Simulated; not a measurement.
# LiBH4: a bulk modulus from differences

The structure comes from a generated guess, relaxed at this level; another structure or a mixture of phases may lie lower.

These are results of DFT PBE, scalar-relativistic, plane waves, PAW, not measurements. Cutoff 420 eV, Γ-centred 6×6×6 mesh (6-atom cell), Gaussian smearing of 0.02 eV, no spin polarisation.

```xyz
6
Lattice="2.0931 1.2085 3.6480 -2.0931 1.2085 3.6480 0.0000 -2.4169 3.6480" Properties=species:S:1:pos:R:3 pbc="T T T"
Li    0.0000    0.0000   10.1967
B     0.0000    0.0000    5.6528
H     0.0000    1.1291    5.1914
H    -0.9778   -0.5645    5.1914
H     0.0000    0.0000    6.8804
H     0.9778   -0.5645    5.1914
```

The cell was set to several volumes, with shape and atoms relaxed at each where symmetry leaves them free. Pressure is positive in compression, and energies count from the lowest row.

```tsv
row	V (Å³/atom)	P (GPa)	ΔE (meV/atom)	gap on mesh (eV)
1	8.120	1.02	3.1	6.19
2	8.397	0.69	1.7	6.19
3	8.674	?	?	?
4	8.951	0.21	0.2	6.22
5	9.228	0.01	0.0	6.24
6	9.504	-0.13	0.1	6.25
7	9.781	-0.25	0.4	6.28
8	10.150	-0.37	1.1	6.28
```

Question: Find B = −V·ΔP/ΔV from rows 4 and 6 and from rows 1 and 2, and from the two its slope B′ and its value B0 at zero pressure.

Answer: Rows 4 and 6 give −(8.951 + 9.504)/2 × (-0.13 − (0.21))/(9.504 − 8.951) = 5.7 GPa at a mean pressure of 0.04 GPa. Rows 1 and 2 give −(8.120 + 8.397)/2 × (0.69 − (1.02))/(8.397 − 8.120) = 9.8 GPa at a mean pressure of 0.85 GPa. So B′ = (9.8 − 5.7)/(0.85 − (0.04)) = 5.06 and B0 = 5.7 − 5.06 × (0.04) = 5.5 GPa. A third-order Birch–Murnaghan fit to all the energies gives B0 = 5.3 GPa and B′ = 5.8.

Question: Estimate the pressure and energy of row 3.

Answer: From row 5, V0 = 9.228 × (1 + (0.01)/5.5) = 9.245 Å³/atom. Murnaghan's form P = (B0/B′)·[(V0/V)^B′ − 1] gives (5.5/5.06) × [(9.245/8.674)^5.06 − 1] = 0.41 GPa; the computed pressure is 0.42 GPa, so the estimate is off by -0.01 GPa. The work of compression from row 4, with the mean of the two pressures, gives ΔE = 0.2 + (0.41 + 0.21)/2 × (8.951 − 8.674)/160.2 × 1000 = 0.7 meV/atom (1 eV/Å³ = 160.2 GPa); the computed value is 0.7 meV/atom.

Question: Fit the gap against pressure through the other rows and estimate it at the computed pressure of row 3.

Answer: Over the 7 rows the mean pressure is 0.1686 GPa and the mean gap is 6.236 eV. The sums of products of deviations are S_xx = 1.578 and S_xy = -0.1107, so the slope is -0.1107/1.578 = -0.07015 (r = -0.95, rms misfit 0.01 eV). At 0.42 GPa the line gives 6.236 + (-0.07015) × (0.42 − 0.1686) = 6.22 eV. The computed value is 6.21 eV, so the line is off by +0.01 eV, no more than the largest miss among the fitted rows (0.01 eV). The rows follow a line poorly: the gap bends, or the lowest transition changes along the series.

Weakly bound directions are ill-defined at this level, which has no dispersion term. Kohn–Sham gaps at this level usually fall short of measured ones. All volumes keep the k mesh of the relaxed cell. Symmetry constrained the relaxation, so the result can be a saddle point.

Wall time of the runs with 6 atoms in the input, where recorded: PBE cell relaxation, 1.4 s; PBE fixed-volume relaxation (7 runs), 3.2 to 4 s each. They ran on 4 threads of Arm Neoverse V2. Launch command: `dft run input.yaml --threads 4 --pin off --max-ram 8192MiB --backend cpu --events-out ev --progress --plain --runs-dir out`. Each time covers all that its run computed. The hosts were shared, so the times are rough. The program was a development build.
